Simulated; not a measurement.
Theory: DFT PBE, scalar-relativistic, plane waves, PAW. All cells share a 420 eV cutoff and Γ-centred k meshes spaced at most about 0.3 Å⁻¹ (about 0.25 or finer for metals, 2π included). No spin polarisation.

Temperature and zero-point effects are left out.

Compare these two cells of Ga3W, each relaxed at this level.

A.

```xyz
8
Lattice="5.4854 0.0000 0.0000 -2.7427 4.7505 0.0000 0.0000 0.0000 4.8511" Properties=species:S:1:pos:R:3 pbc="T T T"
Ga    1.3856    0.8000    3.6383
Ga    4.0997    0.8000    3.6383
Ga    2.7427    3.1505    3.6383
Ga    1.3571    3.9505    1.2128
Ga   -1.3571    3.9505    1.2128
Ga    0.0000    1.6000    1.2128
W     2.7427    1.5835    1.2128
W     0.0000    3.1670    3.6383
```

B.

```xyz
4
Lattice="3.9824 0.0000 0.0000 0.0000 3.9824 0.0000 0.0000 0.0000 3.9824" Properties=species:S:1:pos:R:3 pbc="T T T"
Ga    0.0000    1.9912    1.9912
Ga    1.9912    0.0000    1.9912
Ga    1.9912    1.9912    0.0000
W     0.0000    0.0000    0.0000
```

**Question.** Which form is favoured at zero pressure, and by what margin per atom?

**Answer.** A is lower, by 89 meV/atom. A has the Ni3Sn (D0_19) type, space group P6_3/mmc (No. 194), 15.8 Å³/atom and no gap on its mesh; B has the Cu3Au (L1_2) type, space group Pm-3m (No. 221), 15.8 Å³/atom and no gap. Counting all near atoms (those within 1.25 times the shortest distance at each site), A and B both have Ga 12, W 12. Even the lower one lies +0.29 eV/atom against the reference forms of the elements (uncorrected), so neither is stable at this level. Both come from invented guesses. Shaken at random and relaxed again, B falls into a cell with space group P2_1/m (No. 11), 207 meV/atom lower and the lowest form computed, so it is a saddle point or a shallow minimum.

These runs have no spin–orbit coupling, which can matter for W. Cells without such a test can be saddle points. Some types were kept out of the candidates beforehand, so the set may lack a known form.
